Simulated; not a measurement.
All numbers below come from DFT PBE, scalar-relativistic, plane waves, PAW. Settings: cutoff 420 eV, Γ-centred meshes spaced at most about 0.3 Å⁻¹ (2π included), Gaussian smearing. No spin polarisation in the final relaxations.

These are static total energies at zero pressure.

Compare these two cells of Zn2CdO3, each relaxed at this level.

A.

```
Zn Cd O
1.0
     3.35849    0.00000    0.00000
    -1.67924    2.90854    0.00000
     0.00000    0.00000    8.41730
Zn Cd O
2 1 3
Cartesian
  1.6792 0.9695 2.9079
  0.0000 1.9390 5.5242
  0.0000 0.0000 0.0553
  0.0000 0.0000 2.2773
  1.6792 0.9695 4.8944
  0.0000 1.9390 7.4884
```

B.

```
Zn Cd O
1.0
     3.15400    0.00000    0.00000
    -1.57700    2.73145    0.00000
     0.00000    0.00000    7.81706
Zn Cd O
2 1 3
Direct
  0.33333 0.66667 0.34355
  0.66667 0.33333 0.65645
  0.00000 0.00000 0.00000
  0.33333 0.66667 0.80881
  0.66667 0.33333 0.19119
  0.00000 0.00000 0.50000
```

Question: Which is lower in energy, and by how much?

Answer: A is lower, by 85 meV/atom. A has Zn and Cd ordered on zinc blende sites, space group P3m1 (No. 156), 13.7 Å³/atom and a gap of 0.11 eV on its mesh; B has Zn and Cd ordered on rock salt sites, space group P-3m1 (No. 164), 11.2 Å³/atom and a gap of 0.13 eV. Counting O atoms around Cd and Zn (those within 1.25 times the shortest such distance or 1.15 times the sum of covalent radii), A has Zn 4, Cd 4 and B has Zn 6, Cd 6. The lower one is the more open, so pressure narrows the difference. In A, around Zn on its first site lie 4 O at 1.99–2.04 Å; Cd has 4 O at 2.17–2.22 Å; around O on its first site lie 3 Zn at 2.04 Å and 1 Cd at 2.22 Å; 3 more sites not described. In B, Zn is surrounded by 6 O at 2.18–2.19 Å; around Cd lie 6 O at 2.36 Å; O on a site of symmetry 3m has 3 Zn at 2.18 Å and 3 Cd at 2.36 Å; 1 more site not described. Both come from invented guesses.

Kohn–Sham gaps at this level usually fall short of measured ones. Cells relaxed within their symmetry can be saddle points.

Timing: of two of the runs behind this (PBE cell relaxation; inputs of 6 atoms), the shorter took 75 s of wall time and the longer 2.5 min, on one thread of AMD EPYC (Zen 3). Launch command: `dft run input.yaml --threads 1 --pin off --max-ram 2560MiB --backend cpu --events-out ev --progress --plain --runs-dir out`. The hosts were shared, and the program was a development build.
